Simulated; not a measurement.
Method: DFT PBE, scalar-relativistic, plane waves, PAW. Settings: cutoff 420 eV, Γ-centred meshes spaced at most about 0.3 Å⁻¹, and about 0.25 Å⁻¹ or finer for metals (2π included), Gaussian smearing. Spin is collinear in cells that carry moments; the others ran without spin or lost their moments.

All energies are static (0 K, no zero-point motion).

Task: Which of these relaxed structures of Sc5Te is the lowest in energy?
A. (parallel moments up to 0.4 μB) Space group P6/mmm (No. 191), hexagonal, a = 5.873 Å, c = 5.524 Å. Sc on a site of symmetry mmm is surrounded by 4 Sc at 2.94 Å and 4 Sc at 3.24 Å; Sc on a site of symmetry -6m2 is surrounded by 9 Sc at 3.24–3.39 Å and 3 Te at 3.39 Å; Te has 6 Sc at 3.39 Å and 12 Sc at 4.03 Å.
B. (no moments) Space group P-6m2 (No. 187), hexagonal, a = 3.512 Å, c = 14.326 Å. Sc on a site of symmetry 3m is surrounded by 3 Te at 2.92 Å, 3 Sc at 3.27 Å and 6 Sc at 3.51 Å; Sc on a second site of symmetry 3m is surrounded by 6 Sc at 3.22–3.27 Å and 6 Sc at 3.51 Å; around Sc on a site of symmetry -6m2 lie 6 Sc at 3.22 Å and 6 Sc at 3.51 Å; around Te lie 6 Sc at 2.92 Å and 6 Te at 3.51 Å.

Result: B. The other, A, lies 0.58 eV/atom higher. Forms: B P-6m2; A CaCu5 type, P6/mmm. Counting Sc atoms around Te (those within 1.25 times the shortest such distance or 1.15 times the sum of covalent radii, 1.27 where that leaves under three; a plus sign parts nearer from farther groups): B has Te 6; A has Te 6+12. Both come from invented guesses. The lowest form computed isn't among them: it has space group P4/mmm (No. 123), 24.0 Å³/atom and lies 99 meV/atom below the best shown.

These runs have no spin–orbit coupling, which can matter for Te. Another magnetic order may lie lower. Cells relaxed within their symmetry can be saddle points. Some structure types and database cells were kept out of the candidates from the start, so a known form may be missing.
